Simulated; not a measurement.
**Bands of YbAs**

```
CELL_PARAMETERS angstrom
0.00000 2.90331 2.90331
2.90331 0.00000 2.90331
2.90331 2.90331 0.00000
ATOMIC_POSITIONS crystal
Yb 0.00000 0.00000 0.00000
As 0.50000 0.50000 0.50000
```

Atoms are numbered in the order listed.

The structure comes from a relaxation in the same program, started in the rocksalt type, and has space group Fm-3m. Whether it is a known phase or the ground state wasn't checked.

Semilocal functionals without a Hubbard term describe localised f shells poorly; where the shell is localised, the real material differs.

No spin–orbit coupling, which matters for the heavy atoms here.

Computed with an electronic-structure code, DFT, r2SCAN, all-electron LAPW, scalar-relativistic.

The runs use a Γ-centred 10×10×10 k mesh, Fermi–Dirac smearing of 0.05 eV, basis error target 0.25 meV/atom, no spin polarisation.

Points in fractions of the reciprocal vectors of this cell: Γ (0, 0, 0), X (0.5, 0, 0.5), U (0.625, 0.25, 0.625), K (0.375, 0.375, 0.75), L (0.5, 0.5, 0.5), W (0.5, 0.25, 0.75). The path joins them by straight lines in the order Γ–X–U–K–Γ–L–W–X; legs that retrace an earlier one aren't tabulated. Energies are in eV from the Fermi level.

Problem. Metal or insulator at this level of theory?

Solution. No gap opens: metallic or semimetallic.

Problem. Tabulate bands 27 to 33, counted from the lowest band of the run, along the path.

Solution. 
```
k (1/Å)  point  band 27  band 28  band 29  band 30  band 31  band 32  band 33
   0.00      Γ    -0.36    -0.36    -0.36     1.44     1.44     1.44     3.28
   0.22           -0.36    -0.36    -0.35     0.39     1.07     1.07     2.98
   0.43           -0.38    -0.38    -0.34    -0.24     0.62     0.62     2.35
   0.65           -0.39    -0.39    -0.35    -0.33     0.39     0.39     1.73
   0.87           -0.39    -0.39    -0.38    -0.31     0.31     0.31     1.31
   1.08      X    -0.39    -0.38    -0.38    -0.30     0.30     0.30     1.16
   1.16           -0.39    -0.38    -0.38    -0.30     0.15     0.28     1.34
   1.24           -0.39    -0.38    -0.38    -0.30    -0.09     0.20     1.68
   1.31           -0.39    -0.38    -0.38    -0.30    -0.24     0.10     2.07
   1.39           -0.39    -0.38    -0.38    -0.32    -0.30     0.00     2.49
   1.46      U    -0.39    -0.38    -0.38    -0.36    -0.30    -0.10     2.94
   1.60           -0.39    -0.38    -0.38    -0.37    -0.30    -0.19     3.40
   1.73           -0.39    -0.38    -0.38    -0.37    -0.30    -0.25     4.13
   1.86           -0.39    -0.38    -0.38    -0.37    -0.30    -0.25     4.13
   1.99           -0.39    -0.38    -0.38    -0.37    -0.30    -0.19     3.40
   2.13      K    -0.39    -0.38    -0.38    -0.36    -0.30    -0.10     2.94
   2.36           -0.40    -0.38    -0.38    -0.36    -0.30    -0.28     4.60
   2.59           -0.39    -0.37    -0.35    -0.32    -0.27    -0.24     4.69
   2.82           -0.38    -0.36    -0.35    -0.20     0.04     0.18     3.93
   3.05           -0.37    -0.36    -0.35     0.42     0.81     0.96     3.45
   3.27      Γ    -0.36    -0.36    -0.36     1.44     1.44     1.44     3.28
   3.46           -0.36    -0.36    -0.35     0.66     1.02     1.02     3.48
   3.65           -0.38    -0.36    -0.35    -0.10     0.35     0.35     3.65
   3.84           -0.40    -0.36    -0.36    -0.28    -0.13    -0.13     3.96
   4.02           -0.41    -0.39    -0.36    -0.33    -0.33    -0.30     4.54
   4.21      L    -0.41    -0.40    -0.37    -0.37    -0.36    -0.30     5.09
   4.37           -0.41    -0.40    -0.37    -0.37    -0.35    -0.30     5.02
   4.52           -0.41    -0.39    -0.38    -0.37    -0.31    -0.30     4.88
   4.67           -0.40    -0.39    -0.38    -0.36    -0.30    -0.27     4.60
   4.82           -0.40    -0.38    -0.38    -0.36    -0.30    -0.26     4.47
   4.98      W    -0.39    -0.38    -0.38    -0.37    -0.30    -0.27     4.65
   5.09           -0.39    -0.39    -0.37    -0.36    -0.30    -0.25     3.77
   5.19           -0.39    -0.39    -0.37    -0.30    -0.30    -0.19     2.93
   5.30           -0.39    -0.38    -0.38    -0.30    -0.16    -0.04     2.16
   5.41           -0.39    -0.38    -0.38    -0.30     0.10     0.18     1.50
   5.52      X    -0.39    -0.38    -0.38    -0.30     0.30     0.30     1.16
```

Cost: the run behind this (2 atoms in its input) took 26 s of wall time on one thread (processor not recorded). The program was a development build.
